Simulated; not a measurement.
Input and output of a single-point calculation on Zn2TeS, ordered on the zincblende lattice (P-4m2) with 4 atoms a cell (a plane-wave code, HSE06). Cell and atoms come from a relaxation with r2SCAN.

The input:
```yaml
crystal:
  lattice:
    - [4.0824694025, 0.0, 0.0]
    - [0.0, 4.0824694025, 0.0]
    - [0.0, 0.0, 5.7243019652]
  atoms:
    - { symbol: S, position: [0.0, 0.0, 0.0] }
    - { symbol: Zn, position: [0.0, 0.5, 0.7813421489] }
    - { symbol: Te, position: [0.5, 0.5, 0.5] }
    - { symbol: Zn, position: [0.5, 0.0, 0.2186578511] }
kpoints:
  mp_grid: { grid: [4, 4, 4] }
  band_path:
    path:
      - [0.0, 0.0, 0.0]
      - [0.0, 0.5, 0.0]
      - [0.5, 0.5, 0.0]
      - [0.0, 0.0, 0.5]
      - [0.0, 0.5, 0.5]
      - [0.5, 0.5, 0.5]
    npoints: 1
hamiltonian:
  xc: hse06
scf:
  occupations: { method: fixed }
  n_extra_bands: 5
output:
  forces: true
  stress: true
  eigenvalues: true
```

Run as `dft run input.yaml --threads 2 --pin off --max-ram 2211MiB --backend cpu --events-out ev --progress --plain --runs-dir out`.

Q: What does the program print?

A: The log, with set-up remarks and timings taken out:
```
scf.n_extra_bands = 5 over 23 filled bands (N_el = 46.0): the run solves 28 bands
Pseudopotential: S, paw, valence charge 6, recommended cutoff 420 eV (normal)
Pseudopotential: Zn, paw, valence charge 12, recommended cutoff 420 eV (normal)
Pseudopotential: Te, paw, valence charge 16, recommended cutoff 420 eV (normal)
Functional definition: HSE06
Crystal: 4 atoms, lattice volume = 95.404 Å³
Basis set: ecut = 420 eV, 1875 PW (Γ)
Symmetry: 8 space group operations
Space group: P-4m2 (ITA 115)
k-points: 18 of 64 (time reversal used)
[warm-up without exact exchange]
SCF iter   1: HF=-14522.341489 eV  Δρ=1.95e-3  dr2=3.55e-3
SCF iter   2: HF=-14522.341965 eV  Δρ=1.26e-3  dr2=1.37e-3
SCF iter   3: HF=-14522.341502 eV  Δρ=3.06e-4  dr2=6.52e-5
SCF 1 stopped early in 3 iterations: F = -14522.341607 eV  dr2 = 6.52e-5
[exact exchange on]
Exchange kernel: α = 0.2500, screened, ω = 0.2079 Å⁻¹, Wigner–Seitz truncation, v(0) = 1039.8855 eV·Å³, q-mesh 4×4×4
SCF iter   1: HF=-14527.649520 eV  Δρ=1.99e-2  dr2=1.94e-1
SCF iter   2: HF=-14527.596066 eV  Δρ=2.94e-3  dr2=1.33e-2
SCF iter   3: HF=-14527.603666 eV  Δρ=4.35e-3  dr2=8.91e-3
SCF iter   4: HF=-14527.602828 eV  Δρ=1.82e-3  dr2=1.46e-3
SCF iter   5: HF=-14527.604988 eV  Δρ=9.47e-4  dr2=4.34e-4
SCF iter   6: HF=-14527.604773 eV  Δρ=5.08e-5  dr2=5.66e-6
SCF 2 stopped early in 6 iterations: F = -14527.604768 eV  dr2 = 5.66e-6
hybrid outer 1: dexx = +2.354e-2 eV, tail = 1.34e-4 eV
SCF iter   1: HF=-14527.603772 eV  Δρ=8.75e-5  dr2=6.41e-6
SCF iter   2: HF=-14527.603772 eV  Δρ=1.82e-5  dr2=4.73e-7
SCF iter   3: HF=-14527.603774 eV  Δρ=1.45e-5  dr2=1.48e-7
SCF iter   4: HF=-14527.603774 eV  Δρ=2.19e-6  dr2=1.45e-8
SCF iter   5: HF=-14527.603774 eV  Δρ=2.47e-6  dr2=5.34e-9
SCF iter   6: HF=-14527.603774 eV  Δρ=3.32e-7  dr2=3.43e-10
SCF 3 converged in 6 iterations: F = -14527.603774 eV  dr2 = 3.43e-10
hybrid outer 2: dexx = +2.232e-6 eV, tail = 3.90e-8 eV, Δε = 5.71e-3 eV, ΔF = 6.54e-4 eV/Å
hybrid SCF converged: 2 outer / 12 inner (+3 warm-up)
Free energy (F): -14527.603774 eV
Fermi energy:    6.256035 eV
--- Forces (eV/Å), atoms counted from 1 ---
  atom   1  S       0.00000      0.00000      0.00000
  atom   2  Zn      0.00000      0.00000    -0.00057
  atom   3  Te      0.00000      0.00000      0.00000
  atom   4  Zn      0.00000      0.00000      0.00057
--- Stress (GPa, compression-positive) ---
        1.221261       0.000000       0.000000
        0.000000       1.221261       0.000000
        0.000000       0.000000       0.933996
  P = ⅓ Tr σ = 1.1255 GPa (11.255 kbar)
```
Only the leading digits can be foreseen; the rest is this run's record.

The file bands.tsv (bands near the Fermi energy, numbered from 0, rounded):
```tsv
# k_distance	band_18	band_19	band_20	band_21	band_22	band_23	band_24	band_25	band_26
# fermi_ev = 6.256035
# [0, 0, 0] at k_distance = 0.000000
# [0, 0.5, 0] at k_distance = 0.769532
# [0.5, 0.5, 0] at k_distance = 1.539065
# [0, 0, 0.5] at k_distance = 2.757900
# [0, 0.5, 0.5] at k_distance = 3.527433
# [0.5, 0.5, 0.5] at k_distance = 4.296965
# levels_relative_to = fermi_ev
0.000	-2.964	-2.964	-0.378	0.000	0.000	1.918	3.672	3.909	6.191
0.770	-4.597	-3.091	-2.834	-2.256	-0.317	4.137	5.359	5.927	6.339
1.539	-5.587	-3.130	-2.545	-2.545	-2.048	3.064	3.619	3.772	3.772
2.758	-3.128	-2.570	-2.570	-0.739	-0.739	3.905	4.029	4.814	5.349
3.527	-5.604	-2.232	-1.391	-1.088	-0.225	2.570	3.898	6.406	6.581
4.297	-5.368	-3.409	-3.258	-3.258	-2.833	5.533	5.899	5.899	6.269
```
In order the rows are Γ, X, M, Z, R, A.

The HSE06 gap is direct at Γ: 1.92 eV. Edges are sought over the mesh and the listed points. The mean pressure is +1.1 GPa (compression positive), so HSE06 would enlarge the cell's volume. (The program warns that its thresholds are loose for a hybrid's stress.)

The cell comes from a prototype generator: it can be a known phase or a hypothetical one. Spin polarisation is off.

Spin-orbit coupling is left out, which matters wherever the heavy atoms make up the band edges.

The meshes of the hybrids are coarse, so their gaps aren't converged to the digits shown.

Run times: 4 timed runs behind this (inputs of 4 atoms) took 4.1 to 51 s of wall time each, on 2 threads (processor not recorded). Among them: r2SCAN relaxation, 16 s; HSE06 single point, 51 s. Each time covers all that its run computed. The program was a development build.
